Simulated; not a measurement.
**Kick test of a cell of LuN**

The cell was reached from a generator's guess, though it ends in a space group that the Crystallography Open Database lists for this formula.

Level of theory: DFT PBE, scalar-relativistic, plane waves, PAW. Settings: cutoff 420 eV, Γ-centred mesh 20×20×20 on the computed 2-atom cell, Gaussian smearing of 0.10 eV; no spin polarisation.

The cell below (2 atoms, space group Fm-3m (No. 225)) is relaxed within its symmetry.

```cif
data_structure
_symmetry_space_group_name_H-M 'P 1'
_symmetry_Int_Tables_number 1
_cell_length_a 3.3675
_cell_length_b 3.3675
_cell_length_c 3.3675
_cell_angle_alpha 60.000
_cell_angle_beta 60.000
_cell_angle_gamma 60.000
_cell_volume 27.00
loop_
_atom_site_label
_atom_site_type_symbol
_atom_site_fract_x
_atom_site_fract_y
_atom_site_fract_z
_atom_site_occupancy
Lu1 Lu 0.50000 0.50000 0.50000 1
N1 N 0.00000 0.00000 0.00000 1
```

For the test a repeat of it with 8 atoms (edges 3.37, 5.83, 5.83 Å) was strained at random (σ = 1.5 % a component), the atoms were moved at random (σ = 0.05 Å), and all was relaxed again on a coarse 6×4×4 mesh (in the run’s order of axes) with 0.20 eV smearing, with no symmetry imposed.

**Question.** Does it come back?

**Answer.** It returns, within 1 meV/atom of the unmoved cell on that mesh and with the same symmetry when read at 0.1 Å. So it is stable against the distortions that fit this cell and that this random move excites. Modes that don't fit the cell aren't tested.

Wall time of the runs, where recorded: PBE single point (8 atoms), 14 s; PBE cell relaxation (2 runs, 2 to 8 atoms), 20 s to 5.2 min each. They ran on one thread of Intel Xeon Platinum 8488C (Sapphire Rapids). Launch command: `dft run input.yaml --threads 1 --pin off --max-ram 2560MiB --backend cpu --events-out ev --progress --plain --runs-dir out`. This isn't a like-for-like benchmark. The hosts were shared, so the times are rough. The program was a development build.
